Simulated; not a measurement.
Computed properties of Y3GaN4 (ordering on wurtzite)

All numbers come from an electronic-structure code. The calculation is non-magnetic, and the structure need not be a phase that has been made.

The cell is Y3GaN4 as one 8-atom ordering (Pm) on the wurtzite lattice; cell and atoms were relaxed with r2SCAN. Space group Pm (No. 6), monoclinic; conventional cell a = 5.062 Å, b = 3.781 Å, c = 6.660 Å, β = 90.0°, 15.94 Å³ an atom. Ga has 4 N at 1.93–2.17 Å; Y has 5 N at 2.29–2.70 Å; Y has 5 N at 2.20–2.72 Å; Y has 5 N at 2.19–2.70 Å; N has 1 Ga at 1.93 Å and 3 Y at 2.19–2.20 Å; N has 5 Y at 2.25–2.70 Å; N has 2 Ga at 2.17 Å and 3 Y at 2.35–2.72 Å; N has 1 Ga at 2.02 Å and 4 Y at 2.29–2.70 Å.

```yaml
crystal:
  lattice:
    - [5.06247, 0.00000, 0.00170]
    - [0.00000, 3.78124, 0.00000]
    - [0.00158, 0.00000, 6.66037]
  atoms:
    - { symbol: Ga, position: [0.01193, 0.00000, 0.65773] }
    - { symbol: Y, position: [0.04202, 0.50000, 0.16570] }
    - { symbol: Y, position: [0.54311, 0.50000, 0.82475] }
    - { symbol: Y, position: [0.54132, 0.00000, 0.34802] }
    - { symbol: N, position: [0.63132, 0.00000, 0.66945] }
    - { symbol: N, position: [0.57570, 0.50000, 0.16617] }
    - { symbol: N, position: [0.07944, 0.50000, 0.81065] }
    - { symbol: N, position: [0.07514, 0.00000, 0.35754] }
```

Band edges at fixed r2SCAN geometry:

| level | k mesh | gap (eV) | kind | edges | least direct gap (eV) | rough cost |
| --- | --- | --- | --- | --- | --- | --- |
| PBE | 6×8×4 | 1.19 | direct | Γ | 1.19 | 80 core-seconds |
| PBE+SOC | 6×8×4 | 1.19 | direct | (0, 0, -0.003) | 1.19 | 6 core-minutes |
| r2SCAN | 6×8×4 | 1.52 | direct | Γ | 1.52 | 110 core-seconds |
| HSE06 | 4×4×2 | 2.17 | direct | Γ | 2.17 | 7 core-minutes |
| PBE0 | 4×4×2 | 2.84 | direct | Γ | 2.84 | 7 core-minutes |

PBE, PBE+SOC: smearing of 0.02 eV; the others have fixed occupations.
Wave cutoffs: 420 eV, 500 eV (r2SCAN).
Points off the special ones are mesh points or PBE's searched band edges, reused at the other levels.
Costs come from shared machines and give only the order; PBE's includes the band path. The runs had 4 threads of Arm Neoverse V1 (shared host).

The HSE06 gap is direct at Γ: 2.17 eV. Spin-orbit coupling changes the PBE gap by 0.000 eV, to 1.19 eV.

r2SCAN covers 33 % of the step from PBE to HSE06, while HSE06 needs about 4 times r2SCAN's rough cost (on a coarser mesh). For gaps to 0.1 eV, spin-orbit coupling (up to 0.01 eV here) can be left out. All these functionals give a gap of the same kind, direct.

Only the levels marked +SOC include spin-orbit coupling.
